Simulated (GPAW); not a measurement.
# AgAu (Fm-3m) in GPAW: further runs

One crystal, AgAu, is run at these levels: PBE; tasks: optical spectrum.

Everything below comes from runs of GPAW 26.7.0. Logs are shortened: lines on timing, memory, paths and dates and some standing lists are left out, and cuts for length are marked. The log counts tension as positive stress, the text compression.

## (1) Starting point

Symmetry: Fm-3m, No. 225, cubic system. Conventional cell: a = 5.133 Å, b = 5.133 Å, c = 5.133 Å, α = 90.00°, β = 90.00°, γ = 90.00°. Around Ag (site symmetry m-3m) lie 6 Au at 2.57 Å. Au (site symmetry m-3m) has 6 Ag at 2.57 Å as nearest neighbours.

The cell was built by a generator and needn't be a form met in nature.

## (2) Optical spectrum, PBE

The input, run.py:

```python
from ase import Atoms
from ase.dft.bandgap import bandgap
from ase.io import write
from gpaw import GPAW, PW
from gpaw.response.df import DielectricFunction

atoms = Atoms(['Ag', 'Au'],
              cell=[[0.0, 2.5664358214, 2.5664358214],
                    [2.5664358214, 0.0, 2.5664358214],
                    [2.5664358214, 2.5664358214, 0.0]],
              scaled_positions=[[0.5, 0.5, 0.5],
                                [0.0, 0.0, 0.0]],
              pbc=True)

calc = GPAW(mode=PW(450),
            xc='PBE',
            kpts={'size': (7, 7, 7), 'gamma': True},
            occupations={'name': 'fermi-dirac', 'width': 0.05},
            nbands=27,
            convergence={'density': 1e-06},
            maxiter=150,
            txt='gpaw.txt')
atoms.calc = calc
energy = atoms.get_potential_energy()
calc.write('gs.gpw')
write('result.traj', atoms)
print(f'Energy: {energy:.6f} eV')
print('Fermi level:', round(calc.get_fermi_level(), 4), 'eV')
print(f'Gap: {bandgap(calc)[0]:.4f} eV, direct: {bandgap(calc, direct=True)[0]:.4f} eV')

dense = calc.fixed_density(kpts={'size': (22, 22, 22), 'gamma': True},
                           nbands=40, convergence={'bands': 34, 'eigenstates': 1e-7},
                           update_fermi_level=True, txt='dense.txt')
dense.write('dense.gpw', mode='all')

df = DielectricFunction('dense.gpw', frequencies={'type': 'nonlinear', 'domega0': 0.05, 'omega2': 10},
                        eta=0.1, ecut=50, nbands=34, rate='eta', txt='df.txt')
for direction in ['x']:
    df.get_dielectric_function(xc='RPA', direction=direction, filename=f'df_{direction}.csv')
```

Potentials or basis: GPAW PAW data sets (gpaw-data 1.2.1), pw.

Command:

```console
OMP_NUM_THREADS=1 python run.py
```

gpaw.txt:

```text
__  _  _
 | _ |_)|_||  |
 |__||  | ||/\| - 26.7.0

Input parameters:
  mode=PW(ecut=450.00000000000006),
  convergence={'density': 1e-06},
  kpts=MonkhorstPack(size=(7, 7, 7), gamma=True),
  maxiter=150,
  nbands=27,
  occupations=Occupations(name='fermi-dirac', width=0.05),
  xc=XC(name='PBE')

Diagonalizing LCAO Hamiltonian
Converting LCAO to pw mode

               Ag

       Au

Atoms  # Å, Bohr magnetons
|   | symbol |        x |        y |        z |    initial magnetic moments |
|---|--------|----------|----------|----------|-----------------------------|
| 0 |     Ag | 2.566436 | 2.566436 | 2.566436 | ( 0.0000,  0.0000,  0.0000) |
| 1 |     Au | 0.000000 | 0.000000 | 0.000000 | ( 0.0000,  0.0000,  0.0000) |

Unit cell  # Å
| periodic |        x |        y |        z |  lengths |    angles |
|----------|----------|----------|----------|----------|-----------|
|      yes | 0.000000 | 2.566436 | 2.566436 | 3.629488 | 60.000000 |
|      yes | 2.566436 | 0.000000 | 2.566436 | 3.629488 | 60.000000 |
|      yes | 2.566436 | 2.566436 | 0.000000 | 3.629488 | 60.000000 |

Number of symmetries: 48
Symmetry operations  # r_c * U_cc + t_c -> r_c
|    | kind |            matrix            |
|----|------|------------------------------|
|  0 |  σ   |  1, 0, 0,  1, 0,-1,  1,-1, 0 |
|  1 |  C2  |  1, 0, 0,  1,-1, 0,  1, 0,-1 |
|  2 |  E   |  1, 0, 0,  0, 1, 0,  0, 0, 1 |
|  3 |  σ   |  1, 0, 0,  0, 0, 1,  0, 1, 0 |
|  4 |  C4  |  1, 0,-1,  1, 0, 0,  1,-1, 0 |
|  5 |  S6  |  1, 0,-1,  1,-1, 0,  1, 0, 0 |
|  6 |  σ   |  1, 0,-1,  0, 1,-1,  0, 0,-1 |
|  7 |  C3  |  1, 0,-1,  0, 0,-1,  0, 1,-1 |
|  8 |  S6  |  1,-1, 0,  1, 0, 0,  1, 0,-1 |
|  9 |  C4  |  1,-1, 0,  1, 0,-1,  1, 0, 0 |
| 10 |  C3  |  1,-1, 0,  0,-1, 1,  0,-1, 0 |
| 11 |  σ   |  1,-1, 0,  0,-1, 0,  0,-1, 1 |
| 12 |  σ   |  0, 1, 0,  1, 0, 0,  0, 0, 1 |
| 13 |  C4  |  0, 1, 0,  0, 1,-1, -1, 1, 0 |
| 14 |  C3  |  0, 1, 0,  0, 0, 1,  1, 0, 0 |
| 15 |  S6  |  0, 1, 0, -1, 1, 0,  0, 1,-1 |
| 16 |  C2  |  0, 1,-1,  1, 0,-1,  0, 0,-1 |
| 17 |  σ   |  0, 1,-1,  0, 1, 0, -1, 1, 0 |
| 18 |  S4  |  0, 1,-1,  0, 0,-1,  1, 0,-1 |
| 19 |  C4  |  0, 1,-1, -1, 1, 0,  0, 1, 0 |
| 20 |  C3  |  0, 0, 1,  1, 0, 0,  0, 1, 0 |
| 21 |  σ   |  0, 0, 1,  0, 1, 0,  1, 0, 0 |
| 22 |  S6  |  0, 0, 1,  0,-1, 1, -1, 0, 1 |
| 23 |  C4  |  0, 0, 1, -1, 0, 1,  0,-1, 1 |
| 24 |  S4  |  0, 0,-1,  1, 0,-1,  0, 1,-1 |
| 25 |  C3  |  0, 0,-1,  0, 1,-1,  1, 0,-1 |
| 26 |  C2  |  0, 0,-1,  0,-1, 0, -1, 0, 0 |
| 27 |  S6  |  0, 0,-1, -1, 0, 0,  0,-1, 0 |
| 28 |  S4  |  0,-1, 1,  1,-1, 0,  0,-1, 0 |
| 29 |  C4  |  0,-1, 1,  0, 0, 1, -1, 0, 1 |
| 30 |  C2  |  0,-1, 1,  0,-1, 0,  1,-1, 0 |
| 31 |  σ   |  0,-1, 1, -1, 0, 1,  0, 0, 1 |
| 32 |  C3  |  0,-1, 0,  1,-1, 0,  0,-1, 1 |
| 33 |  S6  |  0,-1, 0,  0, 0,-1, -1, 0, 0 |
| 34 |  S4  |  0,-1, 0,  0,-1, 1,  1,-1, 0 |
| 35 |  C2  |  0,-1, 0, -1, 0, 0,  0, 0,-1 |
| 36 |  C2  | -1, 1, 0,  0, 1, 0,  0, 1,-1 |
| 37 |  S6  | -1, 1, 0,  0, 1,-1,  0, 1, 0 |
| 38 |  S4  | -1, 1, 0, -1, 0, 1, -1, 0, 0 |
| 39 |  C3  | -1, 1, 0, -1, 0, 0, -1, 0, 1 |
| 40 |  S6  | -1, 0, 1,  0, 0, 1,  0,-1, 1 |
| 41 |  C2  | -1, 0, 1,  0,-1, 1,  0, 0, 1 |
| 42 |  C3  | -1, 0, 1, -1, 1, 0, -1, 0, 0 |
| 43 |  S4  | -1, 0, 1, -1, 0, 0, -1, 1, 0 |
| 44 |  C2  | -1, 0, 0,  0, 0,-1,  0,-1, 0 |
| 45 |  i   | -1, 0, 0,  0,-1, 0,  0, 0,-1 |
| 46 |  σ   | -1, 0, 0, -1, 1, 0, -1, 0, 1 |
| 47 |  C2  | -1, 0, 0, -1, 0, 1, -1, 1, 0 |

BZ-sampling:
  Number of BZ points: 343
  Number of IBZ points: 20

  Monkhorst-Pack size: [7, 7, 7]
  Monkhorst-Pack shift: [0, 0, 0]

K-points  # in reciprocal-cell coordinates
|     |                                coordinates |     weight |
|-----|--------------------------------------------|------------|
|   0 | (  0.00000000,   0.00000000,   0.00000000) | 0.00291545 |
|   1 | (  0.14285714,   0.14285714,   0.00000000) | 0.01749271 |
|   2 | (  0.14285714,   0.14285714,   0.14285714) | 0.02332362 |
|   3 | (  0.28571429,   0.14285714,   0.14285714) | 0.03498542 |
|   4 | (  0.28571429,   0.28571429,   0.00000000) | 0.01749271 |
|   5 | (  0.28571429,   0.28571429,   0.14285714) | 0.06997085 |
|   6 | (  0.28571429,   0.28571429,   0.28571429) | 0.02332362 |
|   7 | (  0.42857143,  -0.28571429,  -0.28571429) | 0.03498542 |
|   8 | (  0.42857143,   0.28571429,  -0.42857143) | 0.13994169 |
|   9 | (  0.42857143,   0.28571429,  -0.28571429) | 0.06997085 |
| ... |                                            |            |
|  19 | (  0.42857143,   0.42857143,   0.42857143) | 0.02332362 |

Plane wave coefficients: 748
Cutoff: 450.00000000000006 eV

Spin-components: 1 (collinear spins)
Bands:           27
Projectors:      12
Spin-degeneracy: 2
Datatype:        complex128

Parallelization:
  kpt:    1
  domain: 1
  band:   1

Density:
  Valence electrons: 28.0
  Components: 1
  Grid points: [18 18 18]
  Charge: 0.0  # |e|

Potential:
  Grid points: [18 18 18]

species:
  Ag:
    name:    Silver
    Z:       47.0
    valence: 17
    core:    30
    charge:  0.0  # [|e|]
    compensation charges:
      type: gauss
      rc: 0.40  # [Å]
      lmax: 2
    cutoffs:
      filter: 2.35  # [Å]
      core: 2.19  # [Å]
    projectors
    | kind |    occ | energy [eV] | rcut [Å] |
    |------|--------|-------------|----------|
    |   5s |  1.000 |      -4.401 |    1.286 |
    |   4p |  6.000 |     -58.577 |    1.328 |
    |   5p |  0.000 |      -0.738 |    1.328 |
    |   4d | 10.000 |      -7.446 |    1.180 |
    |    s |        |      22.811 |    1.286 |
    |    d |        |      19.766 |    1.180 |

    Using partial waves for Ag as LCAO basis

  Au:
    name:    Gold
    Z:       79.0
    valence: 11
    core:    68
    charge:  0.0  # [|e|]
    compensation charges:
      type: gauss
      rc: 0.42  # [Å]
      lmax: 2
    cutoffs:
      filter: 2.33  # [Å]
      core: 2.81  # [Å]
    projectors
    | kind |    occ | energy [eV] | rcut [Å] |
    |------|--------|-------------|----------|
    |   6s |  1.000 |      -5.728 |    1.323 |
    |   6p |  0.000 |      -0.775 |    1.323 |
    |   5d | 10.000 |      -6.891 |    1.323 |
    |    s |        |      21.484 |    1.323 |
    |    p |        |      26.436 |    1.323 |
    |    d |        |      20.321 |    1.323 |

    Using partial waves for Au as LCAO basis

Reference energy: -661196.097463  # eV

eigensolver:
  PPCG
  Converge bands: occupied
  niter=2

density mixing:
  MSR1-Mixer
  Pratt-step length: 0.05
  Maximum mixing coefficient: 0.75
  Old densities: 10
  SVD Regularization: 0.005
  Good broyden scale: 1.0
  Trust region scale: 1.0
  Backstep threshold: 4.0
  History deletion threshold: 6.0
  Fourier metric: weight=20.0, sigma=0.015

occupation numbers:
  Fermi-Dirac:
    width: 0.0500  # eV

poisson solver:
  ecut: 3600.0000000000005  # eV

xc functional:
  name: PBE with 2 nearest neighbor stencil

convergence criteria:
- Maximum integral of absolute [dens]ity change: 1e-06 electrons / valence electron
- Maximum [total energy] change in last 3 cyles: 0.0005 eV / valence electron
- Maximum integral of absolute [eigenst]ate change: 4e-08 eV^2 / valence electron
maximum number of iterations: 150

SCF iterations
|iter     | |      energy | eigst |  dens |
|---------|-|-------------|-------|-------|
|iter:   1| |   -5.437092 | -0.39 |       |
|iter:   2| |   -5.314860 | -2.86 | -1.23 |
|iter:   3| |   -4.900710 | -2.48 | -1.28 |
|iter:   4| |   -4.889717 | -4.07 | -2.12 |
|iter:   5| |   -4.887664c| -4.49 | -2.46 |
|iter:   6| |   -4.887337c| -5.17 | -2.90 |
|iter:   7| |   -4.887343c| -6.71 | -3.60 |
|iter:   8| |   -4.887344c| -6.98 | -3.97 |
|iter:   9| |   -4.887344c| -8.51c| -5.01 |
|iter:  10| |   -4.887344c| -8.51c| -5.28 |
|iter:  11| |   -4.887344c| -9.63c| -6.74c|

Converged in 11 steps
Energy contributions relative to reference atoms: (reference = -661196.097463)

Energy contributions:
  Kinetic:          18.200212
  Coulomb:         -17.074711
  Zero:              0.282297
  External:          0.000000
  Xc:               -6.292436
  Entropy:          -0.005414
  Spinorbit:         0.000000
  ----------------------------
  Free energy:      -4.890051
  Extrapolated:     -4.887344

dipole moment: (-17.656067, -17.656067, -17.656067)  # |e|*Ang

Fermi level: 8.758
Eigenvalues  # (at kpt = [0.000, 0.000, 0.000])
| band index |      eig [eV] | occ [0-2] |
|------------|---------------|-----------|
|          0 |       -46.460 |     2.000 |
|        ... |               |           |
|          6 |         2.824 |     2.000 |
|          7 |         2.824 |     2.000 |
|          8 |         2.824 |     2.000 |
|          9 |         6.966 |     2.000 |
|         10 |         6.966 |     2.000 |
|         11 |         6.966 |     2.000 |
[... 8 lines left out ...]
|         20 |        24.643 |     0.000 |
|         21 |        26.411 |     0.000 |
|        ... |               |           |
|         26 |        31.624 |     0.000 |

No gap
No difference between direct/indirect transitions
# Writing to gs.gpw (mode='')
```

stdout:

```text
Energy: -4.887344 eV
Fermi level: 8.758 eV
Gap: 0.0000 eV, direct: 0.0000 eV
```

It took 5.8 min on 1 thread of Arm Neoverse V1, shared host; peak memory 0.53 GiB.

Results:

| Item | Value |
| --- | --- |
| Free energy | -4.8901 eV |
| Band gap on the k mesh | none (metal or under the smearing width) |

Dielectric function (mean over the directions given):
| energy (eV) | real part | imaginary part |
| --- | --- | --- |
| 0.77 | -137.52 | 81.69 |
| 1.66 | -29.94 | 7.77 |
| 2.66 | -4.93 | 4.40 |
| 3.69 | -2.09 | 7.95 |
| 4.51 | -2.13 | 6.36 |
| 5.53 | -2.41 | 4.85 |
| 6.55 | -1.96 | 3.64 |
| 7.38 | -1.46 | 2.91 |
| 8.43 | -1.35 | 2.47 |
| 9.47 | -1.05 | 1.71 |
| 10.26 | -0.68 | 1.54 |
| 11.31 | -0.36 | 1.12 |
| 12.30 | -0.04 | 0.91 |
| 13.24 | 0.24 | 0.84 |
| 14.22 | 0.50 | 0.89 |
| 15.26 | 0.68 | 0.88 |
| 16.21 | 0.83 | 0.96 |
| 17.36 | 0.56 | 1.25 |
| 18.58 | 0.46 | 1.05 |
| 19.87 | 0.53 | 0.89 |

Caveat: the intraband term hangs on this k mesh; the long-wavelength limit can be off by several per cent where d states take part; independent-particle spectra lack excitons.

## (3) Optical spectrum, PBE

This run uses another cell than the first one, of 17.25 Å³/atom, 1.020 times its volume.

run.py: that of step 2 with these lines changed.

```diff
@@ -7,5 +7,5 @@
 atoms = Atoms(['Ag', 'Au'],
-              cell=[[0.0, 2.5664358214, 2.5664358214],
-                    [2.5664358214, 0.0, 2.5664358214],
-                    [2.5664358214, 2.5664358214, 0.0]],
+              cell=[[0.0, 2.58377713, 2.58377713],
+                    [2.58377713, 0.0, 2.58377713],
+                    [2.58377713, 2.58377713, 0.0]],
               scaled_positions=[[0.5, 0.5, 0.5],
```

Potentials or basis: GPAW PAW data sets (gpaw-data 1.2.1), pw.

Command:

```console
OMP_NUM_THREADS=1 python run.py
```

gpaw.txt:

```text
__  _  _
 | _ |_)|_||  |
 |__||  | ||/\| - 26.7.0

Input parameters:
  mode=PW(ecut=450.00000000000006),
  convergence={'density': 1e-06},
  kpts=MonkhorstPack(size=(7, 7, 7), gamma=True),
  maxiter=150,
  nbands=27,
  occupations=Occupations(name='fermi-dirac', width=0.05),
  xc=XC(name='PBE')

Diagonalizing LCAO Hamiltonian
Converting LCAO to pw mode

               Ag

       Au

Atoms  # Å, Bohr magnetons
|   | symbol |        x |        y |        z |    initial magnetic moments |
|---|--------|----------|----------|----------|-----------------------------|
| 0 |     Ag | 2.583777 | 2.583777 | 2.583777 | ( 0.0000,  0.0000,  0.0000) |
| 1 |     Au | 0.000000 | 0.000000 | 0.000000 | ( 0.0000,  0.0000,  0.0000) |

Unit cell  # Å
| periodic |        x |        y |        z |  lengths |    angles |
|----------|----------|----------|----------|----------|-----------|
|      yes | 0.000000 | 2.583777 | 2.583777 | 3.654013 | 60.000000 |
|      yes | 2.583777 | 0.000000 | 2.583777 | 3.654013 | 60.000000 |
|      yes | 2.583777 | 2.583777 | 0.000000 | 3.654013 | 60.000000 |

Number of symmetries: 48
Symmetry operations  # r_c * U_cc + t_c -> r_c
|    | kind |            matrix            |
|----|------|------------------------------|
|  0 |  σ   |  1, 0, 0,  1, 0,-1,  1,-1, 0 |
|  1 |  C2  |  1, 0, 0,  1,-1, 0,  1, 0,-1 |
|  2 |  E   |  1, 0, 0,  0, 1, 0,  0, 0, 1 |
|  3 |  σ   |  1, 0, 0,  0, 0, 1,  0, 1, 0 |
|  4 |  C4  |  1, 0,-1,  1, 0, 0,  1,-1, 0 |
|  5 |  S6  |  1, 0,-1,  1,-1, 0,  1, 0, 0 |
|  6 |  σ   |  1, 0,-1,  0, 1,-1,  0, 0,-1 |
|  7 |  C3  |  1, 0,-1,  0, 0,-1,  0, 1,-1 |
|  8 |  S6  |  1,-1, 0,  1, 0, 0,  1, 0,-1 |
|  9 |  C4  |  1,-1, 0,  1, 0,-1,  1, 0, 0 |
| 10 |  C3  |  1,-1, 0,  0,-1, 1,  0,-1, 0 |
[... 159 lines left out ...]
  ecut: 3600.0000000000005  # eV

xc functional:
  name: PBE with 2 nearest neighbor stencil

convergence criteria:
- Maximum integral of absolute [dens]ity change: 1e-06 electrons / valence electron
- Maximum [total energy] change in last 3 cyles: 0.0005 eV / valence electron
- Maximum integral of absolute [eigenst]ate change: 4e-08 eV^2 / valence electron
maximum number of iterations: 150

SCF iterations
|iter     | |      energy | eigst |  dens |
|---------|-|-------------|-------|-------|
|iter:   1| |   -5.561385 | -0.42 |       |
|iter:   2| |   -5.439956 | -2.86 | -1.23 |
|iter:   3| |   -5.029672 | -2.45 | -1.28 |
|iter:   4| |   -5.020473 | -4.04 | -2.19 |
|iter:   5| |   -5.018509c| -4.44 | -2.46 |
|iter:   6| |   -5.018191c| -5.22 | -2.91 |
|iter:   7| |   -5.018197c| -6.75 | -3.58 |
|iter:   8| |   -5.018198c| -6.97 | -3.99 |
|iter:   9| |   -5.018198c| -8.46c| -4.99 |
|iter:  10| |   -5.018198c| -8.55c| -5.28 |
|iter:  11| |   -5.018198c| -9.69c| -6.78c|

Converged in 11 steps
Energy contributions relative to reference atoms: (reference = -661196.097463)

Energy contributions:
  Kinetic:          14.297741
  Coulomb:         -13.788708
  Zero:              0.285376
  External:          0.000000
  Xc:               -5.809765
  Entropy:          -0.005683
  Spinorbit:         0.000000
  ----------------------------
  Free energy:      -5.021040
  Extrapolated:     -5.018198

dipole moment: (-17.770899, -17.770899, -17.770899)  # |e|*Ang

Fermi level: 8.452
Eigenvalues  # (at kpt = [0.000, 0.000, 0.000])
| band index |      eig [eV] | occ [0-2] |
|------------|---------------|-----------|
|          0 |       -46.709 |     2.000 |
|        ... |               |           |
|          6 |         2.657 |     2.000 |
|          7 |         2.657 |     2.000 |
|          8 |         2.657 |     2.000 |
|          9 |         6.656 |     2.000 |
|         10 |         6.656 |     2.000 |
|         11 |         6.656 |     2.000 |
[... 8 lines left out ...]
|         20 |        24.184 |     0.000 |
|         21 |        25.881 |     0.000 |
|        ... |               |           |
|         26 |        31.056 |     0.000 |

No gap
No difference between direct/indirect transitions
# Writing to gs.gpw (mode='')
```

It took 5.7 min on 1 thread of Arm Neoverse V1, shared host; peak memory 0.54 GiB.

Results:

```yaml
Free_energy: -5.0210 eV
Band_gap_on_the_k_mesh: none (metal or under the smearing width)
```

Dielectric function (mean over the directions given):
```
energy (eV)  real part  imaginary part
       0.67    -140.31          121.48
       1.04     -76.24           33.90
       1.54     -34.18           10.08
       2.00     -17.25            4.45
       2.54      -6.31            4.47
       2.91      -2.56            5.09
       3.43      -2.26            7.69
       3.89      -3.23            6.58
       4.44      -2.26            6.22
       4.79      -2.24            6.24
       5.31      -2.14            5.19
       5.76      -2.11            4.58
       6.31      -1.79            3.80
       6.79      -1.77            3.33
       7.12      -1.63            3.00
       7.63      -1.13            2.83
       8.16      -1.23            2.55
       8.71      -1.08            1.97
       9.08      -1.15            2.15
       9.56      -0.70            1.72
      10.06      -0.67            1.53
      10.57      -0.57            1.26
      10.88      -0.50            1.18
      11.41      -0.30            1.06
      11.96      -0.09            0.93
      12.42       0.04            0.86
      12.88       0.21            0.80
      13.36       0.33            0.77
      13.85       0.50            0.82
      14.35       0.50            0.84
      14.86       0.61            0.83
      15.26       0.69            0.91
      15.80       0.76            0.90
      16.36       0.91            1.14
      16.93       0.63            1.22
      17.36       0.51            1.15
      17.96       0.46            1.07
      18.58       0.44            1.00
      19.22       0.46            0.88
      19.87       0.51            0.84
```

Caveat: the intraband term hangs on this k mesh; the long-wavelength limit can be off by several per cent where d states take part; independent-particle spectra lack excitons.

(Part 1 of 3 ends here.)
